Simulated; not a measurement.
Structures of Zn3O2: which is lowest?

Plane-wave DFT with scalar-relativistic PAW potentials, cutoff 420 eV, Γ-centred meshes chosen by cell and gap, Gaussian smearing with energies taken to zero width. Every cell was relaxed (cell and atoms) in a run of its own, within the symmetry of its start. Functional: PBE.

Relaxed structures (starts from databases or built by putting these elements on another compound's sites):
A. R-3m, 5 atoms in the computed cell, a = 3.042 Å, c = 21.399 Å; sites (symmetry × multiplicity) Zn -3m × 3 + 3m × 6, O 3m × 6; start: built
B. Pn-3m, 10 atoms in the computed cell, a = 5.181 Å; sites (symmetry × multiplicity) Zn -42.m × 6, O .-3m × 4; start: built

Problem. Rank them by energy. Could pressure change the order?

Solution.
| structure | group | E − E(lowest) (meV/atom) | V (Å³/atom) | gap on mesh (eV) |
| --- | --- | --- | --- | --- |
| A | R-3m | 0.0 | 11.43 | 0.00 |
| B | Pn-3m | 425 | 13.91 | 0.00 |

A is lowest, 425 meV/atom under B. The lowest is also the densest of these, so pressure wouldn't bring one of the others in at first order. Other structures may lie lower than all of these, and vibrations aren't counted.

Spin polarisation was left out, and a magnetic state may lie lower.

Timing: of two timed runs behind this (PBE cell relaxation; inputs of 5 to 10 atoms), the shorter took 45 s of wall time and the longer 76 s, on one thread of Intel Xeon 6975P-C (Granite Rapids) or Intel Xeon Platinum 8259CL (Skylake/Cascade Lake). The hosts were shared, and the program was a development build.
